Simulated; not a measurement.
This run works on a generated trial structure, not on a known crystal.

Input and command of a plane-wave DFT calculation:

```yaml
crystal:
  lattice:
    - [4.15740862, 0.0, 0.0]
    - [0.0, 4.15740862, 0.0]
    - [0.0, 0.0, 7.80525372]
  atoms:
    - { symbol: Cs, position: [0.5, 0.5, 0.5] }
    - { symbol: Zn, position: [0.0, 0.0, 0.0] }
    - { symbol: Br, position: [0.0, 0.5, 0.17958783] }
    - { symbol: Br, position: [0.5, 0.0, 0.82041217] }
basis:
  ecutwfc: 420
kpoints:
  mp_grid: { grid: [4, 4, 2] }
hamiltonian:
  xc: pbe
scf:
  occupations: { method: gaussian, width: 0.1 }
  lower_state_search: "off"
output:
  forces: true
  stress: true
  eigenvalues: true
relax:
  adjacent_minimum: "off"
  f_tol: 0.04
  max_steps: 70
  cell: { stress_tol: 0.4 }
```

```bash
dft run input.yaml --threads 1 --pin off --max-ram 2560MiB --backend cpu --events-out ev --progress --plain --runs-dir out
```

Processor: Intel(R) Xeon(R) Processor @ 2.50GHz (Skylake/Cascade Lake), 1 thread, on a host shared with other jobs.

Task: Estimate time, memory and problem size.

Result: About 3 min, peak memory 0.42 GiB. It solves 22 bands at 12 k points (after reduction by symmetry) with about 3109 plane waves (on the last cell), in 135 SCF iterations over 19 ionic steps.
